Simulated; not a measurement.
The calculation used DFT PBE, scalar-relativistic, plane waves, PAW. All cells share a 420 eV cutoff and Γ-centred k meshes spaced about 0.3 Å⁻¹ or finer (0.25 for metals, 2π included). No spin polarisation in the final relaxations.

Temperature and zero-point effects are left out. All come from trial cells, and lower structures may exist.

Question: Order these relaxed structures of GaBi2Sb3S by energy, lowest first, with the energy over the lowest of them.
A.

```
CELL_PARAMETERS angstrom
4.99150 0.00000 0.00000
-2.49575 4.32277 0.00000
0.00000 0.00000 9.69252
ATOMIC_POSITIONS crystal
Ga 0.00000 0.00000 0.17809
Sb 0.00000 0.00000 0.48883
Sb 0.66667 0.33333 0.08298
Sb 0.66667 0.33333 0.39237
Bi 0.66667 0.33333 0.72845
Bi 0.33333 0.66667 0.87877
S 0.33333 0.66667 0.40586
```

B.

```
CELL_PARAMETERS angstrom
4.38390 0.00000 0.00000
0.00000 4.38390 0.00000
0.00000 0.00000 11.25256
ATOMIC_POSITIONS crystal
Ga 0.00000 0.00000 0.28821
Sb 0.50000 0.00000 0.10854
Sb 0.00000 0.50000 0.10854
Sb 0.00000 0.00000 0.83214
Bi 0.00000 0.00000 0.55315
Bi 0.50000 0.50000 0.79190
S 0.50000 0.50000 0.55411
```

C.

```
CELL_PARAMETERS angstrom
4.22459 0.00000 0.00000
0.00000 4.56654 5.82067
0.00000 -4.56654 5.82067
ATOMIC_POSITIONS crystal
Ga 0.00000 0.05776 0.05776
Sb 0.00000 0.68681 0.68681
Sb 0.00000 0.23856 0.70707
Sb 0.00000 0.70707 0.23856
Bi 0.50000 0.03022 0.52795
Bi 0.50000 0.52795 0.03022
S 0.00000 0.25165 0.25165
```

D.

```
CELL_PARAMETERS angstrom
6.40419 0.00000 0.00000
-3.20210 5.54619 0.00000
0.00000 0.00000 5.38479
ATOMIC_POSITIONS crystal
Ga 0.00000 0.00000 0.00000
Sb 0.56693 0.00000 0.00000
Sb 0.00000 0.56693 0.00000
Sb 0.43307 0.43307 0.00000
Bi 0.33333 0.66667 0.50000
Bi 0.66667 0.33333 0.50000
S 0.00000 0.00000 0.50000
```

Answer: B (0 meV/atom), C (11 meV/atom), D (35 meV/atom), A (60 meV/atom). Forms: B P4mm; C Amm2; D P-62m; A P3m1. Counting S or Sb atoms around Bi and Ga (for each partner element, those within 1.25 times its shortest distance or 1.15 times the sum of covalent radii, where it is the nearest in units of that sum or under 1.3; a plus sign parts groups by distance over the sum of covalent radii; the shortest distance is added where it exceeds 1.18 times the sum of covalent radii; a slash parts the counts of unlike sites): B has Ga 4, Bi 5; C has Ga 3, Bi 6; D has Ga 5, Bi 6; A has Ga 4+3, Bi 3 from 3.5 Å/5. A holds Sb–Sb nets (shortest 3.00 Å) (bonds between like non-metal atoms; other contacts aren't counted). Even the lowest lies +0.11 eV/atom against the elements.

The k mesh leaves some 4 meV/atom of noise in the energy of each metallic cell. No dispersion correction is applied, so the spacing and binding between layers, chains or molecules are poorly described (P4mm), and this can change margins and order among such cells. These runs have no spin–orbit coupling, which can matter for Bi and Sb. The P4mm cell has imaginary phonons, to 78i cm⁻¹ on its k mesh, which in a cell without a gap can be an artefact. Without a clear test, and held by symmetry: Amm2, P-62m and P3m1.

Some structure types and database cells were kept out of the candidates from the start, so a known form may be missing.

Cost: 8 of the runs behind this (inputs of 7 atoms; 1 unconverged or failed) lasted 59 s to 7.9 min of wall time each (median 3.6 min), on one thread of Arm Neoverse V1. Launch command: `dft run input.yaml --threads 1 --pin off --max-ram 2560MiB --backend cpu --events-out ev --progress --plain --runs-dir out`. The hosts were shared with other jobs. The program was a development build.
